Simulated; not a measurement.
Elements on the sites of an ideal fcc lattice, at a guessed lattice constant:

```xyz
12
Lattice="-3.5516 -3.5516 0.0000 0.0000 3.5516 3.5516 -3.5516 3.5516 -3.5516" Properties=species:S:1:pos:R:3 pbc="T T T"
Cr   -1.7758   -1.7758    0.0000
Cr    0.0000    0.0000    0.0000
Cr   -5.3274    1.7758    0.0000
Cr   -3.5516    3.5517    0.0000
Co   -3.5516    1.7758   -1.7758
Co   -1.7758    1.7758    0.0000
Co    0.0000    1.7758    1.7758
Co   -3.5516    1.7758    1.7758
Ni   -5.3274    0.0000   -1.7758
Ni   -3.5516    0.0000    0.0000
Ni   -1.7758    0.0000    1.7758
Ni   -1.7758    3.5516    1.7758
```

Cell and atoms were relaxed without symmetry on coarser meshes and computed once more. All numbers below come from an electronic-structure code, DFT PBE, scalar-relativistic, plane waves, PAW.

Plane waves to 420 eV, a k mesh through Γ of 6×6×6 on the computed 12-atom cell and Gaussian smearing (0.10 eV); collinear spin from starting moments 1.41 -1.33 1.41 -1.33 0.55 1.75 0.55 1.14 0.16 0.45 0.16 0.29 μB.

The relaxation ran on 3×3×2 (shifted) k points with a smearing of 0.1 eV, from sites shaken by 0.02 Å.

Problem. What does the relaxation give?

Solution. A volume of 11.07 Å³/atom and no gap on the mesh. It lies 0.07 eV/atom above the elements' standard states (static lattices, no corrections for gases). The atoms leave their sites by 0.03 Å (root mean square) and 0.05 Å at most, and the cell stretches by up to 1.2 % at fixed volume. One magnetic start was tried.

```yaml
crystal:
  lattice:
    - [-3.49644, -3.52876, -0.00133]
    - [-0.00280, 3.53289, 3.57961]
    - [-3.50575, 3.53674, -3.58065]
  atoms:
    - { symbol: Cr, position: [0.50309, 0.00214, 0.99201] }
    - { symbol: Cr, position: [0.00365, 0.00344, 0.99258] }
    - { symbol: Cr, position: [0.83425, 0.66481, 0.67333] }
    - { symbol: Cr, position: [0.33360, 0.66351, 0.67279] }
    - { symbol: Co, position: [0.33113, 0.16363, 0.66501] }
    - { symbol: Co, position: [0.16874, 0.33360, 0.33263] }
    - { symbol: Co, position: [0.00628, 0.50337, 0.00029] }
    - { symbol: Co, position: [0.66864, 0.83356, 0.33247] }
    - { symbol: Ni, position: [0.83442, 0.16733, 0.66233] }
    - { symbol: Ni, position: [0.66866, 0.33354, 0.33265] }
    - { symbol: Ni, position: [0.50284, 0.49949, 0.00293] }
    - { symbol: Ni, position: [0.16865, 0.83352, 0.33265] }
```

The final mesh leaves forces up to 0.08 eV/Å and stresses up to 1.0 GPa: the relaxation ran on a coarser mesh, so the cell's shape, its bonds and its energy belong partly to that mesh.

Cost: 2 runs of about 64 core-minutes in all (earlier runs that led there not counted), on Arm Neoverse V1 (shared hosts).